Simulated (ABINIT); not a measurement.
Here is an ABINIT 10.8.3 (patched build) calculation.

Contents of run.abi:

```
# Pseudopotentials
pp_dirpath "./"
pseudos "Cr.GGA_PBE-JTH.xml, Te.GGA_PBE-JTH.xml"

# Structure
acell 3*1.0 Angstrom
rprim
     0.0000000000     3.2450425500     3.2450425500
     3.2450425500     0.0000000000     3.2450425500
     3.2450425500     3.2450425500     0.0000000000
ntypat 2
znucl 24 52
natom 2
typat 1 2
xcart
     0.0000000000     0.0000000000     0.0000000000
     1.6225212750     1.6225212750     1.6225212750 Angstrom

# Plane-wave basis
ecut 23.0
pawecutdg 45.0
pawxcdev 0

# k points
kptopt 1
ngkpt 5 5 5
nshiftk 1
shiftk 0.0 0.0 0.0

# Exchange and correlation
ixc -116133

# Bands and occupations
nband 15
occopt 7
tsmear 0.05 eV

# Spin
nsppol 2
spinat
     0.0000000000     0.0000000000     3.6000000000
     0.0000000000     0.0000000000     0.0000000000
constraint_kind 1 0
ratsm 0.05
chksymtnons 3

# DFT+U
usepawu 1
lpawu 2 -1
upawu 5.0 0.0 eV
jpawu 0.0 0.0 eV

# SCF cycle
nstep 100
tolvrs 1.0e-9
iscf 7

# Output
iomode 3
prtwf 0
prtden 0
prteig 0
prtebands 0
```

Potentials or basis: JTH PAW PBE v2.0.

The run is started by

```console
$ abinit run.abi > log 2>&1
```

(1) Estimate the band gap on the k mesh.

Results:

(1) none (metal or under the smearing width).

Caveat: a cell with one magnetic atom can't hold antiferromagnetic order, which such compounds often take; the U is typed as a test and isn't derived for this compound.

Timing: the PBEsol+U single point behind this (2 atoms in its input) took 4.2 min of wall time on one thread of Intel Xeon Platinum 8259CL (Skylake/Cascade Lake). The host was shared with other jobs.
